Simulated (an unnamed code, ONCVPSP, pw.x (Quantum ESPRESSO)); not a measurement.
Equation-of-state test of one ONCV potential (Si (Z = 14))

silicon, optimised norm-conserving Vanderbilt (ONCV), made with ONCVPSP 4.0.1.1 (patched build) (PBE, scalar-relativistic). Core [Ne], reference 3s2 3p2. Waves: 3s: rc 1.90 bohr, ncon 3, nbas 6, qcut 4.2 1/bohr, 2 projectors, debl 1.9 Ha; 3p: rc 2.35 bohr, ncon 4, nbas 8, qcut 3.5 1/bohr, 2 projectors, debl 1.6 Ha; d scattering state at 0.33 Ha: rc 1.80 bohr, ncon 4, nbas 8, qcut 4.8 1/bohr, 2 projectors, debl 2.4 Ha. Local part: polynomial inside 1.55 bohr (lpopt 4, dvloc0 6 Ha). Core correction: Teter function, fcfact 2.5, rcfact 1.05.

Atomic tests: cutoffs needed: 6.9 Ha and 9.6 Ha (the cutoffs (Ha) at which the residual kinetic energy of the hardest occupied pseudo-wave falls to 1 and 0.1 mHa per electron) The cutoffs count occupied waves only; projector 2 of the d channel, the hardest unoccupied one, needs 32 Ha at the loose tolerance.; ghost test: no bound ghost flagged; no localised positive-energy state flagged; largest excitation error: +39 meV (all-electron minus pseudo) for 3s1 3p0, out of 4 test configurations.

Crystal test: fcc Si in pw.x 7.5, no spin, 15³ k-points, Fermi–Dirac smearing 0.01 Ry, cutoffs 50/200 Ry. The reference is all-electron LAPW (unnamed code) with the same functional, mesh and smearing; V0 and B0 come from Birch–Murnaghan fits to the pressures at five volumes. Errors are pseudo minus all-electron; Δ is the rms difference of the E(V) curves that follow from these fits, minima aligned, over ±6 % about the mean V0. Mesh and smearing are coarse, so the numbers serve the comparison and aren't converged zero-temperature values; the lattice is a test structure that the element need not adopt.

All-electron: a0 = 3.869 Å (V0 = 14.48 Å³/atom), B0 = 82.7 GPa.

Q: How far does the potential miss the all-electron equation of state?

A: mean pressure error (GPa): +0.96; a0 (Å): 3.884; a0 error (%): +0.37; B0 error (%): -0.1; Δ (meV/atom): 2.9.

| V (Å³/atom) | P all-electron (GPa) | P pseudo (GPa) |
| --- | --- | --- |
| 13.704 | 5.12 | 6.29 |
| 14.064 | 2.56 | 3.62 |
| 14.425 | 0.32 | 1.27 |
| 14.786 | -1.65 | -0.79 |
| 15.146 | -3.38 | -2.61 |

Q: At the middle volume, how do free energy and pressure move when the wave cutoff is lowered (ecutrho kept at four times it)?

A:

| cutoff (Ry) | shift of F (meV/atom) | shift of P (GPa) |
| --- | --- | --- |
| 22 | +8.4 | -0.01 |
| 30 | +4.0 | +0.08 |
| 40 | +2.2 | -0.01 |

The run at the middle volume (120 k-points, 6 iterations) took about 8.5 s on one core of a shared host (Intel(R) Xeon(R) Platinum 8259CL CPU @ 2.50GHz, 96 threads, 755 GiB, load 33).
